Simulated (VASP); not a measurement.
A run of VASP 6.6.1 is set up as follows.

Contents of INCAR:

```
  PREC = Accurate
  ENCUT = 520
  EDIFF = 1E-6
  ISMEAR = 0
  SIGMA = 0.1
  LREAL = F
  LASPH = T
  NELM = 100
  ALGO = Fast
  ISIF = 2
  LWAVE = F
  LCHARG = T
  GGA = PE
  LELF = T
  LVHAR = T
  NBANDS = 19
```

KPOINTS

```
Automatic mesh
0
Gamma
  6 4 4
```

The input POSCAR:

```
CaH
1.0
    2.8227844100      0.0000000000      0.0000000000
    0.0000000000      3.8062893300      0.0000000000
    0.0000000000      0.0000000000      5.8666991400
Ca H
2 2
Direct
    0.5000000000      0.5000000000      0.0000000000
    0.5000000000      0.5000000000      0.5000000000
    0.0000000000      0.0000000000      0.5959621500
    0.0000000000      0.0000000000      0.4040378500
```

Potentials or basis: VASP PAW PBE potentials, release 64 (Ca_sv, H).

Launch:

```sh
$ cat potpaw_PBE.64/Ca_sv/POTCAR potpaw_PBE.64/H/POTCAR > POTCAR
$ mpirun -np 1 vasp_std > vasp.out
```

(1) Predict the pressure.

(2) Predict the largest force.

(3) What does it give for the band gap on the k mesh?

Answers

(1) 8.9 GPa.

(2) 0.141 eV/Å.

(3) none (metal or under the smearing width).

Caveat: the k mesh is coarse (spacing up to 0.41 Å⁻¹), so the values aren't converged.

Run time: the PBE single point behind this (4 atoms in its input) needed 55 s on one MPI rank of Intel Xeon Platinum 8488C (Sapphire Rapids). The host was shared, so the time is rough.
